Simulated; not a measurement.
All numbers below come from DFT PBE, scalar-relativistic, plane waves, PAW. Settings: cutoff 420 eV, Γ-centred meshes spaced at most about 0.3 Å⁻¹, and about 0.25 Å⁻¹ or finer for metals (2π included), Gaussian smearing. No spin polarisation.

These are static total energies at zero pressure.

Compare these two cells of ZrNb₂B₄, each relaxed at this level.

1.

Space group R-3m:H (No. 166). a = 3.123 Å, b = 3.123 Å, c = 27.912 Å, α = 90.00°, β = 90.00°, γ = 120.00°
```
atom  site  symmetry       x       y       z
  Zr    3a       -3m  0.0000  0.0000  0.0000
  Nb    6c        3m  0.0000  0.0000  0.8780
   B    6c        3m  0.3333  0.6667  0.9361
   B    6c        3m  0.6667  0.3333  0.9350
```

2.

Space group Immm (No. 71). a = 3.178 Å, b = 3.387 Å, c = 14.246 Å, α = 90.00°, β = 90.00°, γ = 90.00°
```json
{"atom": "Zr", "site": "2b", "symmetry": "mmm", "x": "0.5000", "y": "0.0000", "z": "0.0000"}
{"atom": "Nb", "site": "4i", "symmetry": "mm2", "x": "0.0000", "y": "0.0000", "z": "0.8139"}
{"atom": "B", "site": "4j", "symmetry": "mm2", "x": "0.5000", "y": "0.0000", "z": "0.5657"}
{"atom": "B", "site": "4i", "symmetry": "mm2", "x": "0.0000", "y": "0.0000", "z": "0.6339"}
```

Question: Which is lower in energy, and by how much?

Answer: Cell 2 is lower, by 91 meV/atom. Cell 1 has space group R-3m (No. 166), 11.2 Å³/atom and no gap on its mesh; cell 2 has space group Immm (No. 71), 11.0 Å³/atom and no gap. Counting B atoms around Nb and Zr (those within 1.25 times the shortest such distance or 1.15 times the sum of covalent radii, 1.27 where that leaves under three), cell 1 has Zr 12, Nb 6 and cell 2 has Zr 12, Nb 7. Cell 1 holds B–B nets (shortest 1.80 Å); cell 2 holds B–B chains (shortest 1.86 Å). In cell 1, Zr has 12 B at 2.54–2.56 Å, 6 Zr at 3.12 Å and 2 Nb at 3.41 Å; around Nb lie 6 B at 2.40–2.42 Å, 9 Nb at 3.08–3.12 Å and 1 Zr at 3.41 Å; B on its first site is surrounded by 3 B at 1.80 Å, 3 Nb at 2.42 Å and 3 Zr at 2.54 Å; 1 more site not described. In cell 2, Zr is surrounded by 12 B at 2.50–2.55 Å, 4 Nb at 3.09 Å and 2 Zr at 3.18 Å; Nb is surrounded by 7 B at 2.41–2.56 Å, 4 Nb at 2.95 Å and 2 Zr at 3.09 Å; B on its first site has 3 B at 1.86–1.87 Å, 2 Nb at 2.41 Å and 4 Zr at 2.50 Å; 1 more site not described. Both come from invented guesses.

Cells relaxed within their symmetry can be saddle points.
